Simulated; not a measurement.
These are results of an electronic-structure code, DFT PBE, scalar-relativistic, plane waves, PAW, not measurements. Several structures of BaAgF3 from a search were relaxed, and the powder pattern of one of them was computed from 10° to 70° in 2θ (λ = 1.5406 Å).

Cu Kα1 powder pattern (kinematic, no thermal factors).
| 2θ (°) | relative intensity |
| --- | --- |
| 15.37 | 5 |
| 23.70 | 37 |
| 28.37 | 100 |
| 31.03 | 25 |
| 39.41 | 36 |
| 41.67 | 50 |
| 44.66 | 2 |
| 48.50 | 5 |
| 51.18 | 20 |
| 52.85 | 31 |
| 53.58 | 19 |
| 58.70 | 10 |
| 64.68 | 2 |
| 64.85 | 2 |
| 65.82 | 4 |
| 68.04 | 17 |
| 69.92 | 6 |

**Question.** Which structure gives it?
1.

Space group P3m1 (No. 156). a = 4.332 Å, b = 4.332 Å, c = 5.760 Å, α = 90.00°, β = 90.00°, γ = 120.00°
```
atom  site  symmetry       x       y       z
  Ba    1a       3m. 0.0000  0.0000  0.8060
  Ag    1c       3m. 0.6667  0.3333  0.2597
   F    1a       3m. 0.0000  0.0000  0.2949
   F    1c       3m. 0.6667  0.3333  0.6709
   F    1b       3m. 0.3333  0.6667  0.9685
```

2.

Space group R32:H (No. 155). a = 6.339 Å, b = 6.339 Å, c = 9.714 Å, α = 90.00°, β = 90.00°, γ = 120.00°
```csv
atom,site,symmetry,x,y,z
Ba,3b,32,0.3333,0.6667,0.1667
Ag,3a,32,0.0000,0.0000,0.0000
F,9d,.2,0.3104,0.3333,0.3333
```

3.

Space group R3c:H (No. 161). a = 6.504 Å, b = 6.504 Å, c = 16.667 Å, α = 90.00°, β = 90.00°, γ = 120.00°
| atom | site | symmetry | x | y | z |
| --- | --- | --- | --- | --- | --- |
| Ba | 6a | 3. | 0.6667 | 0.3333 | 0.1075 |
| Ag | 6a | 3. | 0.6667 | 0.3333 | 0.3285 |
| F | 18b | 1 | 0.9666 | 0.3530 | 0.2174 |

**Answer.** 1. Its strongest line, at 2θ = 28.37°, has d = λ/(2 sin θ) = 3.143 Å and is the (1 0 1) reflection of the conventional P3m1 cell with a = 4.332 Å, c = 5.760 Å. The others have their strongest lines at 24.5° (R32); 26.6° (R3c). In energy it lies 6 meV/atom above the lowest of those shown.

These are computed cells and needn't be stable.

Cost: 3 of the runs behind this (PBE cell relaxation; inputs of 5 to 10 atoms) needed 1.8 to 7.5 min of wall time each, on one thread of Intel Xeon Platinum 8375C (Ice Lake). Launch command: `dft run input.yaml --threads 1 --pin off --max-ram 2560MiB --backend cpu --events-out ev --progress --plain --runs-dir out`. The hosts were shared, so the times are rough. The program was a development build.
